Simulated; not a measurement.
**Strain and the gap of MgF₂ (fluorite)**

MgF₂ built on the fluorite prototype, relaxed with r2SCAN in a plane-wave code. It is cubic, Fm-3m (No. 225); conventional cell a = 4.923 Å, 9.94 Å³ an atom. Mg has 8 F at 2.13 Å; F has 4 Mg at 2.13 Å.

The axes x, y and z are those of this cell:
```yaml
crystal:
  lattice:
    - [0.00000, 2.46134, 2.46134]
    - [2.46134, 0.00000, 2.46134]
    - [2.46134, 2.46134, 0.00000]
  atoms:
    - { symbol: Mg, position: [0.00000, 0.00000, 0.00000] }
    - { symbol: F, position: [0.25000, 0.25000, 0.25000] }
    - { symbol: F, position: [0.75000, 0.75000, 0.75000] }
```

Unstrained: The PBE gap is indirect, 6.496 eV (X to Γ), below the direct gap of 7.168 eV at Γ. With r2SCAN the valence top lies at X and the conduction bottom at Γ, 7.339 eV higher; the smallest vertical gap, at Γ, is 8.028 eV. HSE06 gives an indirect gap of 8.705 eV, from X to Γ; the least direct gap is 9.412 eV at Γ. Meshes: PBE 10×10×10, r2SCAN 10×10×10, HSE06 6×6×6. Strains are changes of length per length, and xy shears are angles. After each strain the atoms were relaxed again with r2SCAN within the symmetry that the strain leaves, so tilts or polar shifts that break it weren't tested; points keep the names that they have in the unstrained zone. No spin polarisation and no zero-point or thermal motion; the cell was built from a prototype and may be hypothetical.

Changes of the least gap in eV (an overlap counts as a negative gap):
```
                                                      strain  volume change (%)  space group     PBE  r2SCAN   HSE06  energy rise, r2SCAN (meV/atom)
epitaxial +2.5 % in the xy plane, free normal strain -0.42 %               +4.6       I4/mmm  -0.470  -0.474  -0.488                            11.8
                                     uniaxial +5.0 % along z               +5.0       I4/mmm  -0.507  -0.513  -0.530                            21.2
                 xy shear, engineering strain (angle) +4.0 %                0.0         Immm  +0.008  +0.010  +0.009                             0.6
                                     uniaxial +2.0 % along x               +2.0       I4/mmm  -0.196  -0.197  -0.204                             3.6
                                 uniaxial -1.0 % along [111]               -1.0         R-3m  +0.070  +0.072  +0.076                             0.4
```

Epitaxial +2.5 % in the xy plane, free normal strain -0.42 %. HSE06: the gap goes from 8.705 to 8.217 eV (-0.488 eV); the X points, equivalent before, split by 204 meV, and the valence top lies at those like (1/2, 1/2, 0). Stress change with r2SCAN, compression positive: xx -7.26, yy -7.26, zz -0.01 GPa.

Uniaxial +5.0 % along z, other directions held. HSE06: the gap goes from 8.705 to 8.175 eV (-0.530 eV). Stress change with r2SCAN, compression positive: xx -1.08, yy -1.08, zz -13.10 GPa.

Xy shear, engineering strain (angle) +4.0 %. HSE06: the gap goes from 8.705 to 8.714 eV (+0.009 eV). Stress change with r2SCAN, compression positive: xx +0.16, yy +0.16, zz +0.12, xy -0.48 GPa.

Uniaxial +2.0 % along x, other directions held. HSE06: the gap goes from 8.705 to 8.501 eV (-0.204 eV). Stress change with r2SCAN, compression positive: xx -5.68, yy -0.52, zz -0.52 GPa.

Uniaxial -1.0 % along [111], other directions held. HSE06: the gap goes from 8.705 to 8.781 eV (+0.076 eV). Stress change with r2SCAN, compression positive: xx +1.24, yy +1.24, zz +1.24, xy +0.10, xz +0.10, yz +0.10 GPa.

The meshes of the hybrids are coarse, so their gaps aren't converged to the digits shown.

Wall times with 3 atoms in the input: PBE single point (6 runs), 0.58 to 1.5 s each; r2SCAN single point (6 runs), 1.3 to 3.3 s each; HSE06 single point (6 runs), 12 to 16 s each. They ran on 4 threads of Arm Neoverse V1. Launch command: `dft run input.yaml --threads 4 --pin off --max-ram 4608MiB --backend cpu --events-out ev --progress --plain --runs-dir out`. This isn't a like-for-like benchmark. The hosts were shared with other jobs. The program was a development build.
